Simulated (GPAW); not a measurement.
Crystal: CuO.

```xyz
4
Lattice="3.4221 0.0000 0.0000 0.0000 3.4221 0.0000 0.0000 0.0000 4.2605" Properties=species:S:1:pos:R:3 pbc="T T T"
Cu    0.0000    1.7110    0.0000
Cu    1.7110    0.0000    2.1302
O     0.0000    0.0000    1.0651
O     0.0000    0.0000    3.1953
```

Measurements of this composition are mostly on another form, of space group No. 15.

Base run:

* Program: GPAW 26.7.0
* Functional: r2SCAN
* Potentials or basis: GPAW PAW data sets (gpaw-data 1.2.1)
* Cutoff: 800 eV
* Basis: pw
* k mesh: 6 × 6 × 5
* Occupations: fermi-dirac, width 0.05 eV
* Spin: no spin polarisation

Its results: pressure -6.5 GPa.

Problem. The run is repeated on the same cell with these changes: hubbard terms from none to Cu d U = 3 eV. What comes out?

Solution. Pressure -6.1 GPa.

Caveats: with this Cu data set, volumes or pressures lay over 1.5 % or 2 GPa off other programs in two to four cells of ten; the PAW data sets were made with another functional, which shifts forces and pressure a little; the run has no spin polarisation; U without spin polarisation on a metal has little footing (some runs).

Not every run made on this cell is shown here.

Run time: one of the runs behind this, the r2SCAN band structure (4 atoms in its input), needed 9.4 min of wall time on one thread of Intel Xeon Platinum 8259CL (Skylake/Cascade Lake). The host was shared with other jobs, which can slow a run.
